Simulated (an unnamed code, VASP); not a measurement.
## Cross-check of NiI2 between VASP and the unnamed code

Wanted: the spread between two codes on one cell, functional and k mesh. Other levels of theory on this material are compared in a session of their own.

Method: plane waves, with VASP 6.6.1 beside it; band structure at PBEsol, in the unnamed code.

The database entry behind the starting cell differs from later determinations by our own check (c about 0.7 % short), so it need not match the best structure at ambient conditions.

## 1. The structure

Symmetry: R-3m, No. 166, trigonal system. The conventional cell has a = 3.903 Å, b = 3.903 Å, c = 19.670 Å, α = 90.00°, β = 90.00°, γ = 120.00°. Nearest to Ni lie 6 I at 2.79 Å. Nearest to I lie 3 Ni at 2.79 Å. Farther neighbours and most contacts between anions are not listed.

## 2. The unnamed code: band structure, PBEsol

The unnamed code runs on its default PAW (the set named soft_2) files.

A single point gives forces, pressure and levels at one fixed geometry, so differences don't come from the geometry; what else differs is listed under the comparison.

Contents of input.yaml:

```yaml
crystal:
  lattice:
    - [1.9515, 1.1266990503, 6.5566666667]
    - [-1.9515, 1.1266990503, 6.5566666667]
    - [0.0, -2.2533981006, 6.5566666667]
  atoms:
    - { symbol: Ni, position: [0.0, 0.0, 0.0], spin: 1.0 }
    - { symbol: I, position: [0.25, 0.25, 0.25] }
    - { symbol: I, position: [0.75, 0.75, 0.75] }
hamiltonian:
  xc: pbesol
  pseudopotentials: { kind: paw }
magnetization:
  spin_polarized: true
kpoints:
  mp_grid: { grid: [4, 4, 4] }
  band_path:
    path:
      - [0.0, 0.0, 0.0]
      - [0.13333, 0.0, 0.0]
      - [0.3, 0.0, 0.0]
      - [0.46667, 0.0, 0.0]
      - [0.5, 0.03727, -0.03727]
      - [0.5, 0.09939, -0.09939]
      - [0.5, 0.16151, -0.16151]
      - [0.77183, 0.5, 0.22817]
      - [0.66728, 0.5, 0.33272]
      - [0.56273, 0.5, 0.43727]
      - [0.46667, 0.46667, 0.46667]
      - [0.3, 0.3, 0.3]
      - [0.13333, 0.13333, 0.13333]
      - [0.0, 0.0, 0.0]
      - [0.11439, 0.0, -0.11439]
      - [0.20591, 0.0, -0.20591]
      - [0.3203, 0.0, -0.3203]
      - [0.62546, 0.37454, 0.0]
      - [0.57318, 0.42682, 0.0]
      - [0.52091, 0.47909, 0.0]
      - [0.52091, 0.52091, 0.02485]
      - [0.57318, 0.57318, 0.08696]
      - [0.62546, 0.62546, 0.14908]
      - [0.64637, 0.64637, 0.20726]
      - [0.59409, 0.59409, 0.31181]
      - [0.54182, 0.54182, 0.41636]
      - [0.5, 0.0, 0.0]
      - [0.60455, 0.11439, 0.11439]
      - [0.7091, 0.22878, 0.22878]
      - [0.81365, 0.34318, 0.34318]
    npoints: 1
scf:
  occupations: { method: gaussian, width: 0.02 }
  n_extra_bands: 9
output:
  forces: true
  stress: true
  eigenvalues: true
```

Started as:

```
dft run input.yaml --threads 2 --pin off --max-ram 4608MiB --backend cpu --events-out ev --progress --plain --runs-dir out
```

Numbers of over 12 decimals in the logs are rounded to 6 here.

The log of the run:

```text
basis.fft_grid_basis auto: the FFT boxes are laid along the combinations [[1, 0, -1], [0, 1, -1], [0, 0, 1]] of the cell's own vectors, 3.903, 3.903 and 6.933 Å long. The dense box has 27×27×48 points. Along the cell's own vectors, as sized, it would have 48×48×48, 3.16 times as many. Of the 12 symmetry operations that the crystal satisfies within crystal.symmetry.tolerance (time reversal apart; of a slab, those that [...]
scf.n_extra_bands = 9 over 26 filled bands (N_el = 52.0): the run solves 35 bands
Engine: dft, aarch64-unknown-linux-gnu
Pseudopotentials: kind: paw
Pseudopotential: Ni, paw, valence charge 18, recommended cutoff 420 eV (normal), Ni.paw
Pseudopotential: I, paw, valence charge 17, recommended cutoff 420 eV (normal), I.paw
Functional definition: PBEsol
  exchange = pbesol_x
  correlation = pbesol_c
Crystal: 3 atoms, lattice volume = 86.499 Å³
Basis set: ecut = 420 eV, 1737 PW (Γ), FFT grids on a1−a3, a2−a3, a3, exchange–correlation on 54×54×96 points (8 copies of the dense FFT grid, shifted against one another)
Bands: 35, of which v1, the nominal top of the filled ones, is band 26 counted from 1 (25 counted from 0)
Symmetry: 12 space group operations
Space group: R-3m (ITA 166), of the structure as read, at distance tolerance 4.4e-5 Å
Magnetic group: BNS 166.97 (UNI 1327), of the structure as read, at distance tolerance 4.4e-5 Å
k-points: 13 of 64
Non-local potential: Ni, projectors of the file, l = 0: 3, l = 1: 2, l = 2: 3, l = 3: 1
Non-local potential: I, projectors of the file, l = 0: 2, l = 1: 2, l = 2: 2, l = 3: 2
PAW form: soft (Blöchl's): semilocal exchange-correlation on the pseudo side does not see the compensation charge
PAW frozen core: Ni, regenerated for the run's functional, and the local potential with it (the file was generated under x = pbe(κ = 0.804, μ = 0.219515), c = pbe(β = 0.066725))
PAW frozen core: I, regenerated for the run's functional, and the local potential with it (the file was generated under x = pbe(κ = 0.804, μ = 0.219515), c = pbe(β = 0.066725))
PAW one-centre angular grid: Ni, 590 points (default); XC on 64 Gauss nodes
PAW one-centre angular grid: I, 590 points (default); XC on 64 Gauss nodes
Initial density: superposition of atomic densities (chi_scale 0.1, normalization cell, long waves kept (reshape's long-wave potential 0.11 eV rms))
Starting moments: Σ|m| = 1 μB on 1 of 3 sites
Initial wavefunctions: pseudopotential atomic-orbital guess
Functional: x = pbesol(κ = 0.804, μ = 0.123457), c = pbesol(β = 0.046)
SCF iter   1: F=—  HF=-20669.073021 eV  |F-HF|=—  |Δ(HF+E_count)|=         —  Δρ=1.15e-1 (↑3.28e-2 ↓1.15e-1)  dr2=2.34e1  dr2_m=1.48e0  M=0.159 μB ∫|m|=0.177 μB  β_m=0.30  ethr=3.10e-3  ⟨swp⟩=7.9  Hψ=4292  notcnv=0
Mixer restart at iter 1: flushing history
preconditioner: auto → Resta (q_TF=auto, 2.506 Å⁻¹)  ε∞=4.6  [insulator: Δε(μ)=0.038 eV  Ē_g=10.306 eV  σ=0.020 eV  W_gap=0.78  n_scr=28 (ndim 8)  ℏωp=19.6 eV  f_vac=0.046  D(μ)=4.25/eV (n_scr^D=36)  ε∞_Penn≈4.6]
spin=Collinear: Resta preconditioning applied to the charge; magnetization (m = ρ↑ − ρ↓) channel mixes plain (no charge-response kernel on spin).
SCF iter   2: F=—  HF=-20670.032722 eV  |F-HF|=—  |Δ(HF+E_count)|=   9.60e-1  Δρ=3.86e-2 (↑1.29e-2 ↓3.86e-2)  dr2=1.12e0  dr2_m=2.89e-1  M=1.341 μB ∫|m|=1.350 μB  β_m=0.29  ethr=3.10e-3  ⟨swp⟩=4.0  Hψ=2226  notcnv=0  defer=84
SCF iter   3: F=—  HF=-20669.533379 eV  |F-HF|=—  |Δ(HF+E_count)|=   4.99e-1  Δρ=1.73e-2 (↑1.41e-2 ↓1.73e-2)  dr2=1.06e0  dr2_m=7.82e-2  M=1.250 μB ∫|m|=1.263 μB  β_m=0.47  ethr=2.15e-3  ⟨swp⟩=2.1  Hψ=1473  notcnv=0  defer=94
SCF iter   4: F=—  HF=-20669.706767 eV  |F-HF|=—  |Δ(HF+E_count)|=   1.73e-1  Δρ=3.04e-2 (↑8.78e-3 ↓3.04e-2)  dr2=2.23e-1  dr2_m=2.82e-1  M=1.800 μB ∫|m|=1.829 μB  β_m=0.74  ethr=2.03e-3  ⟨swp⟩=2.9  Hψ=1336  notcnv=0  defer=98
SCF iter   5: F=—  HF=-20669.668223 eV  |F-HF|=—  |Δ(HF+E_count)|=         —  Δρ=1.01e-2 (↑4.62e-3 ↓1.01e-2)  dr2=1.05e-1  dr2_m=6.95e-3  M=1.818 μB ∫|m|=1.873 μB  β_m=0.74  ethr=4.28e-4  ⟨swp⟩=2.2  Hψ=1336  notcnv=0  defer=94
Mixer restart at iter 5: flushing history
SCF iter   6: F=—  HF=-20669.735877 eV  |F-HF|=—  |Δ(HF+E_count)|=   6.77e-2  Δρ=2.27e-2 (↑9.56e-3 ↓2.27e-2)  dr2=5.90e-1  dr2_m=3.96e-2  M=1.668 μB ∫|m|=1.728 μB  β_m=0.49  ethr=2.01e-4  ⟨swp⟩=3.2  Hψ=1871  notcnv=0  defer=94  recentre
SCF iter   7: F=—  HF=-20669.639018 eV  |F-HF|=—  |Δ(HF+E_count)|=   9.69e-2  Δρ=3.91e-3 (↑9.34e-4 ↓3.91e-3)  dr2=9.22e-3  dr2_m=2.33e-3  M=1.813 μB ∫|m|=1.870 μB  β_m=0.63  ethr=2.01e-4  ⟨swp⟩=3.1  Hψ=2064  notcnv=0  defer=96
SCF iter   8: F=—  HF=-20669.637417 eV  |F-HF|=—  |Δ(HF+E_count)|=   1.60e-3  Δρ=1.44e-3 (↑2.92e-4 ↓1.44e-3)  dr2=1.24e-3  dr2_m=4.01e-4  M=1.813 μB ∫|m|=1.874 μB  β_m=0.80  ethr=1.77e-5  ⟨swp⟩=2.0  Hψ=1344  notcnv=0  defer=96
SCF iter   9: F=—  HF=-20669.637505 eV  |F-HF|=—  |Δ(HF+E_count)|=   8.71e-5  Δρ=6.78e-4 (↑1.20e-4 ↓6.78e-4)  dr2=3.67e-4  dr2_m=7.45e-5  M=1.813 μB ∫|m|=1.876 μB  β_m=0.87  ethr=2.39e-6  ⟨swp⟩=2.5  Hψ=1247  notcnv=0  defer=96
SCF iter  10: F=—  HF=-20669.637461 eV  |F-HF|=—  |Δ(HF+E_count)|=   4.31e-5  Δρ=1.20e-4 (↑1.20e-4 ↓6.99e-5)  dr2=4.14e-6  dr2_m=6.62e-6  M=1.813 μB ∫|m|=1.877 μB  β_m=0.86  ethr=7.06e-7  ⟨swp⟩=2.0  Hψ=1123  notcnv=0  defer=96
SCF iter  11: F=—  HF=-20669.637462 eV  |F-HF|=—  |Δ(HF+E_count)|=   7.09e-7  Δρ=3.29e-5 (↑1.55e-5 ↓3.29e-5)  dr2=2.41e-6  dr2_m=8.99e-8  M=1.813 μB ∫|m|=1.877 μB  β_m=0.93  ethr=7.95e-9  ⟨swp⟩=2.1  Hψ=1379  notcnv=0  defer=96
SCF iter  12: F=—  HF=-20669.637463 eV  |F-HF|=—  |Δ(HF+E_count)|=   7.86e-7  Δρ=6.81e-6 (↑5.59e-6 ↓6.81e-6)  dr2=6.58e-8  dr2_m=2.23e-8  M=1.813 μB ∫|m|=1.877 μB  β_m=0.97  ethr=4.63e-9  ⟨swp⟩=2.0  Hψ=1090  notcnv=0  defer=96
SCF iter  13: F=—  HF=-20669.637463 eV  |F-HF|=—  |Δ(HF+E_count)|=   1.20e-7  Δρ=4.85e-6 (↑4.85e-6 ↓1.87e-6)  dr2=2.05e-8  dr2_m=5.67e-9  M=1.813 μB ∫|m|=1.877 μB  β_m=0.98  ethr=1.26e-10  ⟨swp⟩=2.0  Hψ=1211  notcnv=0  defer=96
SCF iter  14: F=-20669.637463 eV  HF=-20669.637463 eV  |F-HF|=2.75e-9  |Δ(HF+E_count)|=   8.50e-9  Δρ=2.04e-6 (↑4.25e-7 ↓2.04e-6)  dr2=4.25e-9  dr2_m=6.09e-10  M=1.813 μB ∫|m|=1.877 μB  ethr=3.94e-11  ⟨swp⟩=10.8  Hψ=4768  notcnv=0
SCF 1 converged in 14 iterations: F = -20669.637463 eV  dr2 = 4.25e-9
  greatest PAW one-centre occupation: 1.002 electrons in one spin orbital (limit 2), on the Ni atom at site 0 (counted from 0), in its partial waves of l = 1
NSCF: frozen V_eff on 30 k-points
SCF converged after 14 iterations
Magnetization: 1.8128 μB (26.9064 up, 25.0936 down)
Absolute magnetization: 1.8779 μB (∫|ρ↑−ρ↓|, with the PAW one-centre terms)
Spin contamination: 0.0101 ħ² per cell (⟨S²⟩ above its minimum at these occupations)
Per-site moments (μB) at R_I (Å): [(1.195685, 1.149438), (0.205040, 1.149438), (0.205040, 1.149438)]
Free energy (F): -20669.637463 eV
Harris-Foulkes:  -20669.637463 eV  (|F-HF|=2.75e-9)
Internal energy: -20669.637448 eV  (E = F + TS)
E sigma→0 (E₀):  -20669.637456 eV
Entropy (-TS):   -0.000015 eV (-0.005 meV/atom)
Fermi energy:    8.242657 eV
--- Per-component energies (eV) ---
  E_band       = -1153.157199
  E_kinetic    = 656.955371
  E_local      = -9042.564321  (includes V_loc(G=0)·N_el)
  E_nonlocal   = 467.610521
  E_hartree    = 4247.159748
  E_xc         = -335.154401
  E_vxc        = -361.355580  (∫ρ·V_xc dr)
  E_paw        = -11074.188717  (= ΣΔE_a)
  E_vpaw       = -1368.117060  (= ΣTr[D̂ρ^β])
  E_aug_tail   = 0.000483  (compensation charges beyond the density's cutoff)
  E_ewald      = -5590.477706
  E_core_change = 1.021573  (= ΣΔE_core)
  E_smearing   = -0.000015  (= −TS)
  E_closure    = 0.000000  (closes the sum)
  Σ components = -20669.637463   (vs F -20669.637463, Δ=0.00e0)
--- Forces (eV/Å), atoms counted from 1 ---
  atom   1  Ni    -0.00000000    -0.00000000    -0.00000000
  atom   2  I      0.00000000    -0.00000000     1.03709033
  atom   3  I     -0.00000000     0.00000000    -1.03709033
  max |Σ_I F_I| component: 4.44e-16 eV/Å
--- Stress (GPa, compression-positive) ---
       -3.053779       0.000000       0.000000
        0.000000      -3.053779      -0.000000
        0.000000      -0.000000      -5.366115
  P = ⅓ Tr σ = -3.8246 GPa (-38.246 kbar)
--- Band table (eV; the first three rows and the last of 26) ---
  k-point 0 ↑: bands = [... 22 lower, 7.3939, 7.5734, 7.5734, 8.1827, 8.1827, 11.5480, 12.6217, 14.5859, ... 5 higher]
  k-point 1 ↑: bands = [... 22 lower, 6.2837, 6.7305, 7.1267, 7.6721, 7.8433, 12.1856, 13.5927, 14.8264, ... 5 higher]
  k-point 2 ↑: bands = [... 22 lower, 6.2375, 6.4526, 6.5840, 7.2509, 7.7073, 11.4497, 12.7550, 14.6949, ... 5 higher]
  k-point 12 ↓: bands = [... 22 lower, 7.2104, 7.5753, 7.5753, 9.2135, 9.2135, 13.0243, 13.2290, 15.0128, ... 5 higher]
```

The job ended after 11 s (2 threads of Arm Neoverse N1, shared host; peak memory 0.38 GiB).

Reading the cycles: dr2 is the Hartree energy of the density residual (eV), the measure of convergence; HF is the Harris–Foulkes estimate of the energy, which meets the free energy F at convergence.

[end of part 1 of 2]

[Lines on the potential files, build, host, timing and source positions are cut from VASP's logs without a mark.]

[Logs are printed without paths, hosts, clocks, repeated set-up lines and the standing remarks that a program may print on its own settings, such as how far it seeks lower states.]

[Hosts, paths, dates, database ids (printed as entryN), source tags and the programs' standing remarks are cut or masked in the printed files.]
